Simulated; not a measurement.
AgTaO₃ (cubic perovskite), relaxed with r2SCAN in a PAW code. The symmetry is Pm-3m (No. 221, cubic); conventional cell a = 3.958 Å, 12.40 Å³ an atom. Around Ag lie 12 O at 2.80 Å; around Ta lie 6 O at 1.98 Å; around O lie 2 Ta at 1.98 Å and 4 Ag at 2.80 Å.

The axes x, y and z are those of this cell:
```xyz
5
Lattice="3.9577 0.0000 0.0000 0.0000 3.9577 0.0000 0.0000 0.0000 3.9577" Properties=species:S:1:pos:R:3 pbc="T T T"
Ag    0.0000    0.0000    0.0000
Ta    1.9788    1.9788    1.9788
O     1.9788    1.9788    0.0000
O     1.9788    0.0000    1.9788
O     0.0000    1.9788    1.9788
```

Unstrained: The PBE gap is indirect, 1.766 eV (M to Γ), below the direct gap of 2.288 eV at X. With r2SCAN the valence top lies at M and the conduction bottom at Γ, 2.381 eV higher; the smallest vertical gap, at X, is 2.667 eV. The HSE06 gap is indirect, 3.447 eV (M to Γ), below the direct gap of 3.764 eV at X. Meshes: PBE 6×6×6, r2SCAN 6×6×6, HSE06 4×4×4. Strains are changes of length per length, and xy shears are angles. After each strain the atoms were relaxed again with r2SCAN within the symmetry that the strain leaves, so tilts or polar shifts that break it weren't tested; points keep the names that they have in the unstrained zone. Simulation only: spin-unpolarised, and no claim that this is the phase found in nature.

(1) Estimate what uniaxial -2.0 % along x, other directions held does to the gap.

(2) Estimate what isotropic -0.5 % on every length does to the gap.

(3) Estimate what xy shear, engineering strain (angle) +1.0 % does to the gap.

(4) Order the strained cells by their HSE06 gap, smallest first.
A. isotropic -0.5 % on every length
B. xy shear, engineering strain (angle) +1.0 %
C. uniaxial -2.0 % along x, other directions held

## Answers

(1) PBE: the gap goes from 1.766 to 1.763 eV (-0.003 eV); the M points, equivalent before, split by 52 meV, and the valence top lies at those like (0, 1/2, 1/2). r2SCAN: the gap goes from 2.381 to 2.378 eV (-0.003 eV); the M points, equivalent before, split by 59 meV, and the valence top lies at those like (0, 1/2, 1/2). HSE06: the gap goes from 3.447 to 3.441 eV (-0.006 eV); the M points, equivalent before, split by 68 meV, and the valence top lies at those like (0, 1/2, 1/2). The r2SCAN energy rises by 7.7 meV an atom.

(2) PBE: the gap goes from 1.766 to 1.789 eV (+0.023 eV). r2SCAN: the gap goes from 2.381 to 2.409 eV (+0.028 eV). HSE06: the gap goes from 3.447 to 3.477 eV (+0.030 eV). The r2SCAN energy rises by 2.0 meV an atom.

(3) PBE: the gap goes from 1.766 to 1.757 eV (-0.009 eV). r2SCAN: the gap goes from 2.381 to 2.365 eV (-0.016 eV). HSE06: the gap goes from 3.447 to 3.423 eV (-0.024 eV). The r2SCAN energy rises by 0.3 meV an atom.

(4) B (3.42 eV), C (3.44 eV), A (3.48 eV).

Spin-orbit coupling is left out, which matters wherever the heavy atoms make up the band edges.

The meshes of the hybrids are coarse, so their gaps aren't converged to the digits shown.

Wall times with 5 atoms in the input: PBE single point (4 runs), 1.5 to 2.9 s each; r2SCAN single point (4 runs), 3.2 to 7.1 s each; HSE06 single point (4 runs), 40 to 46 s each. They ran on 2 threads (processor not recorded). Launch command: `dft run input.yaml --threads 2 --pin off --max-ram 2211MiB --backend cpu --events-out ev --progress --plain --runs-dir out`. This isn't a like-for-like benchmark. The program was a development build.
